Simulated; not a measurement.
The calculation used DFT PBE, scalar-relativistic, plane waves, PAW. All cells share a 420 eV cutoff and Γ-centred k meshes spaced at most about 0.3 Å⁻¹ (about 0.25 or finer for metals, 2π included). No spin polarisation.

Each guess is relaxed in cell and atoms at zero pressure, on a coarse mesh first where it starts far from rest and then on a converged one. The steps can't lower the symmetry of the start, but it can rise. Energies are static (0 K, no zero-point motion).

Two unrelaxed guesses for Zr3AlN4:

A.

```cif
data_structure
_symmetry_space_group_name_H-M 'P-4m2'
_symmetry_Int_Tables_number 115
_cell_length_a 3.3622
_cell_length_b 3.3622
_cell_length_c 9.5096
_cell_angle_alpha 90.000
_cell_angle_beta 90.000
_cell_angle_gamma 90.000
_cell_volume 107.50
loop_
_atom_site_label
_atom_site_type_symbol
_atom_site_symmetry_multiplicity
_atom_site_Wyckoff_symbol
_atom_site_fract_x
_atom_site_fract_y
_atom_site_fract_z
_atom_site_occupancy
Zr1 Zr 2 f 0.50000 0.50000 0.25000 1
Zr2 Zr 1 d 0.00000 0.00000 0.50000 1
Al1 Al 1 a 0.00000 0.00000 0.00000 1
N1 N 2 g 0.50000 0.00000 0.12500 1
N2 N 2 g 0.00000 0.50000 0.37500 1
```

B.

```cif
data_structure
_symmetry_space_group_name_H-M 'I-42m'
_symmetry_Int_Tables_number 121
_cell_length_a 4.7548
_cell_length_b 4.7548
_cell_length_c 9.5096
_cell_angle_alpha 90.000
_cell_angle_beta 90.000
_cell_angle_gamma 90.000
_cell_volume 215.00
loop_
_atom_site_label
_atom_site_type_symbol
_atom_site_symmetry_multiplicity
_atom_site_Wyckoff_symbol
_atom_site_fract_x
_atom_site_fract_y
_atom_site_fract_z
_atom_site_occupancy
Zr1 Zr 4 d 0.00000 0.50000 0.25000 1
Zr2 Zr 2 a 0.00000 0.00000 0.00000 1
Al1 Al 2 b 0.50000 0.50000 0.00000 1
N1 N 8 i 0.75000 0.25000 0.37500 1
```

Problem. Which guess leads to the lower structure, and by how much?

Solution. A ends lower, by 28 meV/atom. A: P-4m2 at 13.4 Å³/atom → P-4m2 at 14.2 Å³/atom; B: I-42m at 13.4 Å³/atom → I-42m at 14.2 Å³/atom. Counting N atoms around Al and Zr (those within 1.25 times the shortest such distance or 1.15 times the sum of covalent radii, 1.27 where that leaves under three), the end of A and the end of B both have Zr 4, Al 4. End of A. Conventional cell: a = 3.437 Å, c = 9.633 Å. Zr on a site of symmetry 2mm is surrounded by 4 N at 2.09–2.17 Å; around Al lie 4 N at 1.98 Å; N on its first site has 2 Al at 1.98 Å and 2 Zr at 2.17 Å; 2 more sites not described. End of B. Conventional cell: a = 4.866 Å, c = 9.583 Å. Around Zr on a site of symmetry -4 lie 4 N at 2.15 Å; Al is surrounded by 4 N at 1.94 Å; N has 1 Al at 1.94 Å and 3 Zr at 2.15–2.16 Å; 1 more site not described.

Ends held by symmetry can be saddle points. Neither end is the lowest form computed: that has Zr and Al ordered on rock salt sites, space group R-3m (No. 166) and lies 239 meV/atom below the better end. The k mesh leaves some 4 meV/atom of noise in the energy of each metallic cell. Some candidate types were left out of the draw beforehand, so a known form may be missing.
